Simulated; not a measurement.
This PdPt₃S₈ structure is the end of a relaxation. The cell was found from a structure generator's guess, not taken from experiment.

All numbers below come from DFT PBE, scalar-relativistic, plane waves, PAW. Cutoff 420 eV, Γ-centred mesh, Gaussian smearing, no spin polarisation.

```
Pd Pt S
1.0
     5.47671    0.00000    0.00000
     0.00310    5.56523    0.00000
     0.05349    0.07096    9.31624
Pd Pt S
1 3 8
Cartesian
  0.0000 0.0000 0.0000
  2.7651 0.0355 4.6581
  2.7399 2.7826 0.0000
  0.0283 2.8181 4.6581
  4.9145 4.9659 4.0206
  3.3650 0.7030 8.6759
  2.1753 3.4529 5.2952
  0.5919 2.1614 0.6337
  0.6188 0.6703 5.2956
  2.1683 4.9332 0.6404
  3.3580 2.1833 4.0210
  4.9414 3.4748 8.6826
```

Energies over the elements count from the elements' standard structures at the same level, with no fitted energy shifts.

Problem. What space group does it have?

Solution. P-1 (No. 2). Conventional cell: a = 5.477 Å, b = 5.565 Å, c = 9.317 Å, α = 89.6°, β = 89.7°, γ = 90.0°. Pd is surrounded by 4 S at 2.33–2.34 Å; Pt on its first site is surrounded by 4 S at 2.32–2.33 Å; Pt on its second site has 4 S at 2.32 Å; around S on its first site lie 1 S at 2.15 Å and 2 Pt at 2.32–2.33 Å; 4 more sites not described.

Problem. How far does it lie from the elements in energy?

Solution. −0.318 eV/atom. It lies below the elements, which doesn't yet make it stable against other compounds or structures.

Problem. Is it a metal?

Solution. No, the gap on the 6×6×4 mesh is 1.02 eV.

The last run used a 6×6×4 mesh (in the run's order of axes) for its 12-atom cell and Gaussian smearing of 0.02 eV. Weakly bound directions are ill-defined at this level, which has no dispersion term. These runs have no spin–orbit coupling, which can matter for Pt. Kohn–Sham gaps at this level usually fall short of measured ones. The reference form of S is held partly by dispersion forces, which this level lacks. A later test with randomly moved atoms came back to the same energy, though modes that don't fit the test's cell weren't probed.

Wall time of the runs with 12 atoms in the input, where recorded: PBE single point (2 runs), 3.1 to 11 s each; PBE cell relaxation (2 runs), 17 to 73 s each. They ran on 4 threads of Intel Xeon 6975P-C (Granite Rapids). Launch command: `dft run input.yaml --threads 4 --pin off --max-ram 8192MiB --backend cpu --events-out ev --progress --plain --runs-dir out`. Each time covers all that its run computed. The hosts were shared, so the times are rough. The program was a development build.
